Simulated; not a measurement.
Computed with an electronic-structure code, DFT PBE, scalar-relativistic, plane waves, PAW. All cells share a 420 eV cutoff and Γ-centred k meshes spaced at most about 0.3 Å⁻¹ (about 0.25 or finer for metals, 2π included). Spin is collinear in cells that carry moments; the others ran without spin or lost their moments.

Temperature and zero-point effects are left out.

Compare these two cells of Mn3AlN3, each relaxed at this level.

A. (opposed moments near 2.6 μB on the magnetic atoms, averaged by element; signs in the order of the file 0 + + − 0 0 0)

```yaml
crystal:
  lattice:
    - [4.04411, 0.00000, 0.00000]
    - [0.00000, 4.04411, 0.00000]
    - [0.00000, 0.00000, 4.03762]
  atoms:
    - { symbol: Al, position: [0.00000, 0.00000, 0.00000] }
    - { symbol: Mn, position: [0.00000, 0.50000, 0.50000] }
    - { symbol: Mn, position: [0.50000, 0.00000, 0.50000] }
    - { symbol: Mn, position: [0.50000, 0.50000, 0.00000] }
    - { symbol: N, position: [0.50000, 0.00000, 0.00000] }
    - { symbol: N, position: [0.00000, 0.50000, 0.00000] }
    - { symbol: N, position: [0.00000, 0.00000, 0.50000] }
```

B. (no moments)

```yaml
crystal:
  lattice:
    - [3.93570, 0.00000, 0.00000]
    - [0.00000, 3.93570, 0.00000]
    - [0.00000, 0.00000, 3.93570]
  atoms:
    - { symbol: Mn, position: [0.50000, 0.00000, 0.50000] }
    - { symbol: Mn, position: [0.50000, 0.50000, 0.00000] }
    - { symbol: Mn, position: [0.00000, 0.50000, 0.50000] }
    - { symbol: Al, position: [0.00000, 0.00000, 0.00000] }
    - { symbol: N, position: [0.00000, 0.50000, 0.00000] }
    - { symbol: N, position: [0.00000, 0.00000, 0.50000] }
    - { symbol: N, position: [0.50000, 0.00000, 0.00000] }
```

Problem. Which magnetic state is lower, and by how much?

Solution. A is lower, by 178 meV/atom. The two are one arrangement of atoms in two magnetic states, so this is the energy between those states, with the strain that each brings. A has space group Pm-3m (No. 221), 9.4 Å³/atom and no gap on its mesh; B has space group Pm-3m (No. 221), 8.7 Å³/atom and no gap. The lower one is the more open, so pressure narrows the difference. In A, Al is surrounded by 6 N at 2.02 Å and 12 Mn at 2.86 Å; around Mn lie 4 N at 2.02 Å, 4 Al at 2.86 Å and 8 Mn at 2.86 Å; N has 4 Mn at 2.02 Å and 2 Al at 2.02 Å. In B, Mn has 4 N at 1.97 Å, 4 Al at 2.78 Å and 8 Mn at 2.78 Å; Al is surrounded by 6 N at 1.97 Å and 12 Mn at 2.78 Å; N is surrounded by 2 Al at 1.97 Å and 4 Mn at 1.97 Å. Both come from invented guesses.

The magnetic state reached may not be the lowest. Cells relaxed within their symmetry can be saddle points.
